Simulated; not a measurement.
# Structure relaxation of Al3O

Level of theory: DFT r2SCAN, scalar-relativistic, plane waves, PAW. Cutoff 500 eV, Γ-centred k mesh, Gaussian smearing, no spin polarisation in the final step.

The start puts Al3O on the Na3As structure type (P6_3/mmc, No. 194), with O in place of As, Al in place of Na, at a guessed volume.

```xyz
8
Lattice="4.3185 0.0000 0.0000 -2.1592 3.7399 0.0000 0.0000 0.0000 7.5445" Properties=species:S:1:pos:R:3 pbc="T T T"
Al    0.0000    0.0000    1.8861
Al    0.0000    0.0000    5.6584
Al    0.0000    2.4933    4.4007
Al    2.1592    1.2466    0.6285
Al    0.0000    2.4933    6.9161
Al    2.1592    1.2466    3.1438
O     0.0000    2.4933    1.8861
O     2.1592    1.2466    5.6584
```

Steps on the 6×6×2 mesh (8 atoms). 10 of 13 steps are shown, and the free energy counts from the last. Trial steps that were taken back and renewals of the plane-wave basis can be among the rows.

```tsv
step	ΔF (meV/atom)	V (Å³/atom)	P (GPa)	largest force component (eV/Å)
1	673.8	15.23	-1.44	1.840
2	544.3	14.51	-0.09	1.678
3	395.5	14.87	-3.55	1.861
4	249.0	15.16	-4.97	1.987
5	143.9	15.40	-4.73	1.836
6	39.6	14.71	5.24	0.397
8	2.5	16.01	0.39	0.008
10	2.1	16.02	0.02	0.018
11	0.2	16.02	0.27	0.019
13	0.0	16.11	0.12	0.009
```

Steps on the 6×6×4 mesh (8 atoms). 4 of 5 steps are shown, and the free energy counts from the last.

```json
{"step": "1", "ΔF (meV/atom)": "2.6", "V (Å³/atom)": "16.11", "P (GPa)": "0.29", "largest force component (eV/Å)": "0.052"}
{"step": "2", "ΔF (meV/atom)": "0.9", "V (Å³/atom)": "15.93", "P (GPa)": "0.64", "largest force component (eV/Å)": "0.092"}
{"step": "3", "ΔF (meV/atom)": "0.1", "V (Å³/atom)": "16.01", "P (GPa)": "0.09", "largest force component (eV/Å)": "0.045"}
{"step": "5", "ΔF (meV/atom)": "0.0", "V (Å³/atom)": "15.97", "P (GPa)": "0.04", "largest force component (eV/Å)": "0.006"}
```

A final relaxation ran on a 12×12×6 mesh. The relaxed crystal, P6_3/mmc (No. 194):

Space group P6_3/mmc (No. 194). a = 4.946 Å, b = 4.946 Å, c = 6.049 Å, α = 90.00°, β = 90.00°, γ = 120.00°
| atom | site | symmetry | x | y | z |
| --- | --- | --- | --- | --- | --- |
| Al | 2b | -6m2 | 0.0000 | 0.0000 | 0.2500 |
| Al | 4f | 3m. | 0.3333 | 0.6667 | 0.5320 |
| O | 2c | -6m2 | 0.3333 | 0.6667 | 0.2500 |

```json
{
  "Volume per atom": "16.02 Å³",
  "Density": "2.51 g/cm³",
  "Energy over the elements": "-0.39 eV/atom",
  "Gap on the 12×12×6 mesh": "0 eV (a metal)"
}
```

The zero of energy is the elements' standard structures at the same level (O₂ as a molecule); no fitted shifts are applied.

The final run used a 12×12×6 mesh on its 8-atom cell and 0.10 eV smearing. The k mesh leaves about 4 meV/atom of noise in metals.

A structure relaxed within its symmetry needn't be a true minimum.

Cost: 4 runs of about 2.7 core-minutes in all, on Intel Xeon 6975P-C (Granite Rapids) (shared hosts).